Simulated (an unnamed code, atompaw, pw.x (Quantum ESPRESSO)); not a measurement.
## platinum (Pt): does the PAW (atompaw) potential hold in the solid?

atompaw 4.2.0.5 input, output lines left out:

```
Pt 78
LDA-PW scalarrelativistic loggrid 2001 logderivrange -10 5 376
6 6 5 4 0 0
6 0 1
6 1 0
4 3 13
0 0 0
c
c
c
c
v
v
c
c
c
v
v
c
c
v
v
3
2.20 2.15 1.70 2.10
n
n
y
0.95
n
y
-2.3
n
bloechl besselshape
4 0 troulliermartins
```

Atomic tests: cutoffs needed: 90 Ry and 110 Ry (the cutoffs (Ry, on a coarse ladder) from which the occupation-weighted sum of valence levels, in a spherical-Bessel basis at the reference potential, stays within 10 and 1 mRy of its value at 400 Ry); ghost test: no extra level below or beside the all-electron valence levels (s, p, d, f tested) (spherical-Bessel basis up to 400 Ry, 20 bohr box); lowest eigenvalue of the overlap operator: 0.28 (s channel).

Crystal test: bcc Pt in pw.x 7.5, no spin, 15³ k-points, Fermi–Dirac smearing 0.01 Ry, cutoffs 135/900 Ry. The lattice is a test structure that the element need not adopt, and mesh and smearing are coarse.

pw.x input:

```
&control
  calculation='scf', prefix='x', pseudo_dir='./', outdir='./tmp', tstress=.true., disk_io='none'
/
&system
  ibrav=0, nat=1, ntyp=1, ecutwfc=135, ecutrho=900, nbnd=26,
  occupations='smearing', smearing='fd', degauss=0.01
/
&electrons
  conv_thr=1e-09, mixing_beta=0.4, electron_maxstep=70
/
ATOMIC_SPECIES
Pt 1.0 Pt.UPF
CELL_PARAMETERS angstrom
  -1.55416845 1.55416845 1.55416845
  1.55416845 -1.55416845 1.55416845
  1.55416845 1.55416845 -1.55416845
ATOMIC_POSITIONS crystal
Pt 0.0000 0.0000 0.0000
K_POINTS automatic
15 15 15 0 0 0
```

```bash
pw.x < Pt.scf.in > Pt.scf.out
```

Question: How does the run end?

Answer: It converges; the pressure is -1.47 GPa against -1.65 GPa from all-electron LAPW.  The log shows:

```
     Exchange-correlation= SLA PW NOGX NOGC
     number of k points=   120  Fermi-Dirac smearing, width (Ry)=  0.0100
     iteration #  1     ecut=   135.00 Ry     beta= 0.40
     total energy              =   -1653.04277635 Ry
     estimated scf accuracy    <       0.05398476 Ry
     iteration #  2     ecut=   135.00 Ry     beta= 0.40
     total energy              =   -1653.05313676 Ry
     estimated scf accuracy    <       0.05871802 Ry
     iteration #  3     ecut=   135.00 Ry     beta= 0.40
     total energy              =   -1652.98616840 Ry
     estimated scf accuracy    <       0.03905816 Ry
     iteration #  4     ecut=   135.00 Ry     beta= 0.40
     total energy              =   -1652.98131601 Ry
     estimated scf accuracy    <       0.00318903 Ry
     [... 9 iterations left out ...]
     iteration # 14     ecut=   135.00 Ry     beta= 0.40
     total energy              =   -1652.98255850 Ry
     estimated scf accuracy    <       0.00000029 Ry
     iteration # 15     ecut=   135.00 Ry     beta= 0.40
     total energy              =   -1652.98255838 Ry
     estimated scf accuracy    <       0.00000024 Ry
     iteration # 16     ecut=   135.00 Ry     beta= 0.40
     total energy              =   -1652.98255840 Ry
     estimated scf accuracy    <       0.00000002 Ry
     iteration # 17     ecut=   135.00 Ry     beta= 0.40
     the Fermi energy is    28.6092 ev
!    total energy              =   -1652.98255840 Ry
     estimated scf accuracy    <          6.9E-10 Ry
     smearing contrib. (-TS)   =      -0.00392668 Ry
     The total energy is F=E-TS. E is the sum of the following terms:
     one-electron contribution =    -748.40220475 Ry
     hartree contribution      =     270.71118424 Ry
     xc contribution           =     -61.22362971 Ry
     ewald contribution        =    -634.42884598 Ry
     one-center paw contrib.   =    -479.63513552 Ry
     convergence has been achieved in  17 iterations
          total   stress  (Ry/bohr**3)                   (kbar)     P=      -14.72
     Message from routine punch:
     Nothing written, as per user request (disk_io='none')
```

One of the runs behind this, made with atompaw, took 5.7 s (wall time) on one thread of AMD EPYC 9R45. The command was `atompaw < Pt.input > Pt.log`. The machine was shared with other jobs, which can slow a run.
